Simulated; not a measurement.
**PaSb (zincblende): equation of state**

The task here is to estimate one member of a computed series from the others.

Program: an electronic-structure code. Level of theory: DFT PBEsol, scalar-relativistic, plane waves, PAW. These are calculated values, not measurements.

1 further run of the same task is left out (it didn't finish).

### The starting structure

Symmetry: F-43m, No. 216, cubic system. The conventional cell has a = 6.905 Å, b = 6.905 Å, c = 6.905 Å, α = 90.00°, β = 90.00°, γ = 90.00°. Pa (site symmetry -43m) is surrounded by 4 Sb at 2.99 Å. Sb (site symmetry -43m) has 4 Pa at 2.99 Å as nearest neighbours.

As a file:

```xyz
2
Lattice="0.0000 3.4524 3.4524 3.4524 0.0000 3.4524 3.4524 3.4524 0.0000" Properties=species:S:1:pos:R:3 pbc="T T T"
Pa    0.0000    0.0000    0.0000
Sb    1.7262    1.7262    1.7262
```

This cell comes from an earlier session at PBEsol: 41.148 Å³/atom at 0.00 GPa, on a 8×8×8 mesh.

Volume factors to run: 0.980, 1.020, 0.960, 1.040.

The first run:

Contents of input.yaml:

```yaml
crystal:
  lattice:
    - [0.0, 3.429185312, 3.429185312]
    - [3.429185312, 0.0, 3.429185312]
    - [3.429185312, 3.429185312, 0.0]
  atoms:
    - { symbol: Pa, position: [0.0, 0.0, 0.0], spin: 1.46 }
    - { symbol: Sb, position: [0.25, 0.25, 0.25] }
basis:
  ecutwfc: 420
  ecutrho_ratio: 4
kpoints:
  mp_grid: { grid: [8, 8, 8] }
hamiltonian:
  xc: pbesol
scf:
  occupations: { method: gaussian, width: 0.05 }
output:
  forces: true
  stress: true
  eigenvalues: true
  populations: true
magnetization:
  spin_polarized: true
```

Steps of the session up to this table: At 0.980 of the relaxed volume; Scaling the volume by 1.020; At 0.960 of the relaxed volume; At 1.040 of the relaxed volume.

One of the session's tables, all rows but one given; the rest of the session is left out.

It belongs to the step «The fit». 

```
volume (Å³/atom)  energy (meV/atom)  pressure (GPa)  moment of atom 1 (μB)
          39.502              10.52            2.06                   1.29
          40.325               2.61            0.98                   1.31
          41.148               0.00            0.00                   1.33
          41.971                  ?               ?                      ?
          42.794               8.79           -1.69                   1.37
```

**Question.** Estimate the row for volume (Å³/atom) = 41.971.

Worked estimate for «energy (meV/atom)». A straight line through the neighbours (41.148, 0.00) and (42.794, 8.79) gives 0.00 + (8.79 − 0.00) × (41.971 − 41.148) / (42.794 − 41.148) = 4.39; a parabola fitted to 3 rows on both sides gives 2.06.

The run gave: energy (meV/atom): 2.21; pressure (GPa): -0.89; moment of atom 1 (μB): 1.35. In «energy (meV/atom)» the line misses by +2.18 and the parabola by -0.15.

Caveats from the session: Warnings in the runs' records: stability check not made.

Cost: 5 of the runs behind this (inputs of 2 atoms) took 5.6 to 12 s of wall time each (median 6 s), on 4 threads (processor not recorded). The program was a development build.
